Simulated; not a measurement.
AlBAs2, ordered on the zincblende lattice (R3m) with 4 atoms a cell, relaxed with r2SCAN. The symmetry is R3m (No. 160, trigonal); conventional cell a = 3.694 Å, c = 18.573 Å, 18.29 Å³ an atom. B has 4 As at 2.07–2.23 Å; Al has 4 As at 2.35–2.46 Å; As has 3 B at 2.23 Å and 1 Al at 2.46 Å; As has 1 B at 2.07 Å and 3 Al at 2.35 Å.

The axes x, y and z are those of this cell:
```yaml
crystal:
  lattice:
    - [1.84717, 1.06647, 6.19099]
    - [-1.84717, 1.06647, 6.19099]
    - [0.00000, -2.13293, 6.19099]
  atoms:
    - { symbol: B, position: [0.99786, 0.99786, 0.99786] }
    - { symbol: Al, position: [0.49929, 0.49929, 0.49929] }
    - { symbol: As, position: [0.36669, 0.36669, 0.36669] }
    - { symbol: As, position: [0.88615, 0.88615, 0.88615] }
```

Unstrained: The r2SCAN gap is indirect, 0.835 eV (Γ to k = (0.133, -0.445, -0.445)), below the direct gap of 0.874 eV at Γ. The lowest empty level at Γ lies only 39 meV higher, so the place of the conduction bottom isn't settled. HSE06 gives an indirect gap of 1.189 eV, from Γ to k = (0.133, -0.445, -0.445); the least direct gap is 1.353 eV at Γ. Meshes: r2SCAN 8×8×8, HSE06 6×6×6. Strains are changes of length per length. After each strain the atoms were relaxed again with r2SCAN in this cell and within any symmetry left, so distortions that break it or need a larger cell weren't tested; points keep the names that they have in the unstrained zone. Values at 0 K without nuclear motion; spin polarisation is off, and the phase may be a hypothetical one.

Problem. Apply uniaxial -0.75 % along x, other directions held. How far does the gap move, against the unstrained cell?

Solution. r2SCAN: the gap goes from 0.835 to 0.746 eV (-0.089 eV); the edges go from Γ → (0.133, -0.445, -0.445) to Γ → (-0.133, 0.445, 0.445); with r2SCAN the top three valence levels at Γ, grouped 2+1 from the top over 726 meV, become 1+1+1 over 808 meV. The r2SCAN energy rises by 0.6 meV an atom.

Spin-orbit coupling is left out.

Where an edge lies off the special points, it is a point of the mesh or the k point where a search put PBE's edge or least direct gap, reused for the other functionals, whose own edges may lie a little apart.

Coordinates of k points refer to the reciprocal vectors of the primitive cell of the runs.

The splittings at Γ are without spin-orbit coupling, which is tenths of an eV in such compounds, regroups them and changes the shifts of the gap.

Wall times with 4 atoms in the input: PBE band structure, 11 s on 2 threads; r2SCAN single point (2 runs), 19 to 21 s each on 2 to 4 threads; PBE relaxation, 59 s on 2 threads; r2SCAN relaxation, 69 s on 2 threads; HSE06 single point, 5.5 min on 2 threads. They ran on Arm Neoverse V1 or Intel Xeon Platinum 8259CL (Skylake/Cascade Lake). Launch command of the longest: `dft run input.yaml --threads 2 --pin off --max-ram 2211MiB --backend cpu --events-out ev --progress --plain --runs-dir out`. This isn't a like-for-like benchmark. The hosts were shared, so the times are rough. The program was a development build.
